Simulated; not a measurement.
## Relaxing palladium (diamond)

The calculation used DFT, PBE, plane waves (420 eV) with PAW, scalar-relativistic.

k-point mesh 10×10×10, Fermi-Dirac smearing 0.05 eV, starting moments 0.50 ×2 μB. Cell and atoms relax.

Starting structure:

```xyz
2
Lattice="0.0000 2.7082 2.7082 2.7082 0.0000 2.7082 2.7082 2.7082 0.0000" Properties=species:S:1:pos:R:3 pbc="T T T"
Pd    0.6771    0.6771    0.6771
Pd    4.7394    4.7394    4.7394
```

Problem. The pressure at the start is 24.9 GPa. By how much does the volume change?

Solution. From 19.86 to 24.50 Å³ per atom, 23.3 %. The final cell has a = 5.808 Å.

Problem. How much energy does the relaxation gain?

Solution. 287.9 meV per atom.

Problem. Which magnetic state does it end in?

Solution. ferromagnetic, net 0.46 μB per atom; moments 0.45 ×2 μB.

The PBE relaxation behind this (2 atoms in its input) took 54 s (wall time) on one thread (processor not recorded). The program was a development build.
